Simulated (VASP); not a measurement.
Set up this calculation in VASP 6.6.1, as the native input.

| Item | Value |
| --- | --- |
| Task | work function |
| Functional | LDA |
| Potentials or basis | VASP PAW LDA potentials, release 64 (Sr_sv, O, Ti_sv) |
| Cutoff | 520 eV |
| k mesh | 9 × 9 × 1 |
| Occupations | gaussian, width 0.05 eV |
| Spin | no spin polarisation |
| Dipole correction | yes |
| Further INCAR settings | ALGO = Normal; EDIFF = 1e-06 |

The structure of Sr3Ti2O7 lies in POSCAR:

```
Sr3Ti2O7                                
1.0
    3.8601100000      0.0000000000      0.0000000000
    0.0000000000      3.8601100000      0.0000000000
    0.0000000000      0.0000000000     28.8516774200
  Sr              O               Ti            
     3     7     2
Direct
     1.0000000000000000    0.0000000000000000    0.3727655212821516
     1.0000000000000000    0.0000000000000000    0.5000000000000000
     1.0000000000000000    0.0000000000000000    0.6272344787178483
     0.5000000000000000    0.5000000000000000    0.3655170278831800
     1.0000000000000000    0.5000000000000000    0.4327877235029604
     0.5000000000000000    0.0000000000000000    0.4327877235029604
     0.5000000000000000    0.5000000000000000    0.5000000000000000
     1.0000000000000000    0.5000000000000000    0.5672122764970396
     0.5000000000000000    0.0000000000000000    0.5672122764970396
     0.5000000000000000    0.5000000000000000    0.6344829721168200
     0.5000000000000000    0.5000000000000000    0.4314681109487947
     0.5000000000000000    0.5000000000000000    0.5685318890512052
```

The cell was built by a generator and needn't be a form met in nature.

These files were run (other wordings do the same):

INCAR

```
SYSTEM = Sr3Ti2O7
PREC = Accurate ; ENCUT = 520
EDIFF = 1E-6 ; ISMEAR = 0
SIGMA = 0.05 ; LREAL = .False.
LASPH = .True. ; NELM = 80
ALGO = Normal ; ISIF = 2
LWAVE = .False. ; LCHARG = .True.
LDIPOL = .True. ; IDIPOL = 3
DIPOL = 0.5 0.5 0.500 ; LVHAR = .True.
LVACPOTAV = .True. ; KPAR = 4
```

KPOINTS

```
regular mesh
0
Gamma
  9 9 1
  0 0 0
```

Potentials or basis: VASP PAW LDA potentials, release 64 (Sr_sv, O, Ti_sv).

The run is started by

```console
$ cat potpaw_LDA.64/Sr_sv/POTCAR potpaw_LDA.64/O/POTCAR potpaw_LDA.64/Ti_sv/POTCAR > POTCAR
$ mpirun -np 4 vasp_std > vasp.out
```

Results of the run:

```yaml
Largest_force: 0.010 eV/Å
Band_gap_on_the_k_mesh: 1.92 eV, indirect (least direct gap 2.10 eV)
Ionisation_potential_of_the_upper_face: 4.38 eV
```

It took 4.2 min on 4 MPI ranks on Intel(R) Xeon(R) Platinum 8488C (Sapphire Rapids) (shared host), peak memory 0.58 GiB a rank.
